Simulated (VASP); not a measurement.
# ZrW2 under changes of volume

One of the cells (21.422 Å³/atom); the others are scaled copies at fixed shape and fractional positions:

```
Zr W
1.0
     0.00000    3.17920    3.17920
     3.17920    0.00000    3.17920
     3.17920    3.17920    0.00000
Zr W
1 2
Cartesian
  0.0000 0.0000 0.0000
  1.5896 1.5896 1.5896
  4.7688 4.7688 4.7688
```

The cell was built by a generator and needn't be a form met in nature.

```yaml
Program: VASP 6.6.1
Functional: PBE
Potentials_or_basis: VASP PAW PBE potentials, release 64 (Zr_sv, W_sv)
Cutoff: 520 eV
k_mesh: 7 × 7 × 7
Occupations: fermi-dirac, width 0.05 eV
Spin: no spin polarisation
```

```tsv
volume (Å³/atom)	energy over the lowest point (meV/atom)	pressure (GPa)
19.742	?	?
20.162	14.18	6.2
20.582	1.91	3.1
21.422	0.00	-2.3
21.842	8.95	-4.6
22.262	23.72	-6.8
```

What does the run at 19.742 Å³/atom give?

Energy over the lowest point 35.03 meV/atom; pressure 9.7 GPa.

Worked out: A Birch-Murnaghan fit of order 3 (a polynomial in V^(-2/3)) to the other rows has its minimum at 21.05 Å³/atom with B0 = V·E''(V) = 133 GPa and B' = 3.9. It gives 35.04 meV/atom at 19.742 Å³/atom, against the run's 35.03, and -dE/dV = 9.7 GPa, against 9.7.

Energies are extrapolated to zero smearing.

Run times: 6 timed runs behind this (PBE equation of state; inputs of 3 atoms) took 49 to 60 s of wall time each (median 54 s), on one MPI rank of AMD EPYC 7R43 (Zen 3). Launch command: `mpirun -np 1 vasp_std > vasp.out`. The hosts were shared with other jobs, which can slow a run.
